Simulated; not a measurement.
Computed with DFT PBE, scalar-relativistic, plane waves, PAW. All cells share a 420 eV cutoff and Γ-centred k meshes spaced about 0.3 Å⁻¹ or finer (0.25 for metals, 2π included). No spin polarisation.

This relaxed KNaHCl cell comes from a structure search over trial cells.

```
CELL_PARAMETERS angstrom
4.47872 0.00000 0.00000
0.00000 4.47872 0.00000
0.00000 0.00000 9.78207
ATOMIC_POSITIONS crystal
K 0.00000 0.50000 0.32913
K 0.50000 0.00000 0.67087
Na 0.00000 0.50000 0.93990
Na 0.50000 0.00000 0.06010
H 0.00000 0.00000 0.00000
H 0.50000 0.50000 0.00000
Cl 0.00000 0.50000 0.65394
Cl 0.50000 0.00000 0.34606
```

Wave vectors count in units of this cell's reciprocal vectors.

Problem. Does it survive phonon and random-displacement tests?

Solution. No. The phonons on a 2×2×1 q mesh of the computed 8-atom cell go imaginary, to 94i cm⁻¹ at q = (0.00, 0.00, 0.00). With atoms moved at random and symmetry off, it falls by 7 meV/atom into Pmmn (No. 59). Conventional cell: a = 4.147 Å, b = 4.727 Å, c = 9.838 Å. K is surrounded by 5 Cl at 3.15–3.19 Å, 2 H at 3.42 Å and 1 Na at 3.86 Å; Na has 4 H at 2.37 Å, 1 Cl at 2.79 Å, 4 Na at 3.38 Å and 1 K at 3.86 Å; around H lie 4 Na at 2.37 Å, 4 H at 3.31 Å and 2 K at 3.42 Å; Cl has 1 Na at 2.79 Å and 5 K at 3.15–3.19 Å.

```yaml
crystal:
  lattice:
    - [4.14693, 0.00000, 0.00000]
    - [0.00000, 4.72734, 0.00000]
    - [0.00000, 0.00000, 9.83821]
  atoms:
    - { symbol: K, position: [0.00000, 0.50000, 0.82975] }
    - { symbol: K, position: [0.50000, 0.00000, 0.17025] }
    - { symbol: Na, position: [0.00000, 0.50000, 0.43710] }
    - { symbol: Na, position: [0.50000, 0.00000, 0.56290] }
    - { symbol: H, position: [0.50000, 0.50000, 0.55302] }
    - { symbol: H, position: [0.00000, 0.00000, 0.44698] }
    - { symbol: Cl, position: [0.00000, 0.50000, 0.15397] }
    - { symbol: Cl, position: [0.50000, 0.00000, 0.84603] }
```

Wall time of the runs, where recorded: PBE cell relaxation (2 runs, 8 atoms), 52 to 55 s each on one thread; PBE phonon run, 5.9 min on 3 threads. They ran on Arm Neoverse V1. Launch command of the longest: `dft run input.yaml --threads 3 --pin off --max-ram 7680MiB --backend cpu --events-out ev --progress --plain --runs-dir out`. Each time covers all that its run computed. The hosts were shared, and the program was a development build.
